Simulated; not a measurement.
**⁹³Nb nuclear quadrupole resonance in LiNbO₃ at a changed volume**

Cell: a COD entry, relaxed with PBE at fixed cell and then changed (volume scaled by 1.04, ions relaxed).

Space group R-3:H (No. 148); a = 5.2806, c = 14.5449 Å, γ = 120.00°.

| site | Wyckoff | site symmetry | x | y | z |
| --- | --- | --- | --- | --- | --- |
| Li | 6c | 3. | 0.0000 | 0.0000 | 0.6425 |
| Nb | 6c | 3. | 0.0000 | 0.0000 | 0.8555 |
| O | 18f | 1 | 0.3667 | 0.9863 | 0.4233 |

One atom of each set is listed; the run and its k-mesh use a cell of 10 atoms with edges of 5.73, 5.73, 5.73 Å.

Computed with an electronic-structure code: DFT, PBE, plane waves and PAW, scalar-relativistic, 420 eV cutoff, Γ-centred 7×7×7 k-points, Fermi–Dirac smearing 0.02 eV.

⁹³Nb: I = 9/2, Q = -320.0 mb (year-2017 value). Static lattice, zero field.

Question: Predict the zero-field ⁹³Nb lines of each site.

Answer: For I = 9/2 and η = 0 the lines are |C_Q|/24 times 1, 2, 3 and 4; η shifts the lowest up most.

```
site  atoms  V_zz (10²¹ V/m²)  C_Q (MHz)     η  line frequencies (MHz)
  Nb      2              7.58      -58.7  0.00  2.45, 4.89, 7.34, 9.78
```

An axis of threefold or higher order runs through Nb, so V_zz lies along it and η is zero.

Without spin–orbit coupling (the program notes it for Nb) the gradients can shift by some per cent, and by up to a factor of two, as the program warns.

The run behind this (10 atoms in its input) took 13 s (wall time) on 4 threads of Intel Xeon Platinum 8488C (Sapphire Rapids), with a peak memory of 0.66 GiB. The command was `dft run input.yaml --threads 4 --pin off --max-ram 8192MiB --backend cpu --events-out ev --progress --plain --runs-dir out`. The host was shared, and the program was a development build.
